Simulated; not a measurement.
## Piezoelectric tensor of ZnBr₂

All numbers below come from DFT PBE, scalar-relativistic, plane waves, PAW. Settings: 420 eV plane-wave cutoff, Γ-centred 4×4×4 mesh, fixed occupations. No spin polarisation.

Equilibrium structure at this level:
```
CELL_PARAMETERS angstrom
7.82524 0.00000 -0.01015
0.00000 6.60931 0.00000
-1.21159 0.00000 7.76977
ATOMIC_POSITIONS crystal
Zn 0.95658 0.22377 0.65207
Zn 0.04342 0.72377 0.34793
Zn 0.35923 0.02251 0.05427
Zn 0.64077 0.52251 0.94573
Br 0.11562 0.37548 0.44134
Br 0.88438 0.87548 0.55866
Br 0.11870 0.24766 0.94396
Br 0.67093 0.37060 0.66588
Br 0.32907 0.87060 0.33412
Br 0.88130 0.74766 0.05604
Br 0.60087 0.25972 0.15143
Br 0.39913 0.75972 0.84857
```

It was reached by relaxing an invented guess, and it needn't be the stable form of this composition.

Question: Give the relaxed-ion proper piezoelectric stress tensor e_iJ (C/m², Voigt columns xx yy zz yz xz xy).

Answer:
```
x    0.000  0.000  0.000  0.034  0.000  0.007
y    0.026 -0.011 -0.018  0.000 -0.037  0.000
z    0.000  0.000  0.000  0.009  0.000 -0.027
```
Signs follow the orientation of the cell as given.

Question: With the elastic constants (GPa, Voigt order)
C11 = 11.1, C12 = 7.3, C13 = 3.3, C15 = -1.5, C22 = 17.8, C23 = 5.0, C25 = -1.9, C33 = 16.1, C35 = -2.0, C44 = 7.0, C46 = -2.8, C55 = 4.0, C66 = 8.6 GPa; the others vanish.
find the strain coefficients d = e·C⁻¹ (pC/N).

Answer:
```
x     0.0   0.0   0.0   5.9   0.0   2.7
y     3.1  -2.4  -2.3   0.0 -10.4   0.0
z     0.0   0.0   0.0   0.0   0.0  -3.1
```

Cost: the PBE elastic-constant run behind this (12 atoms in its input) took 10 min of wall time on 4 threads of AMD EPYC 9R45 (Zen 5), with a peak memory of 1.5 GiB. Command: `dft run input.yaml --threads 4 --pin off --max-ram 8192MiB --backend cpu --events-out ev --progress --plain --runs-dir out`. The host was shared, so the time is rough. The program was a development build.
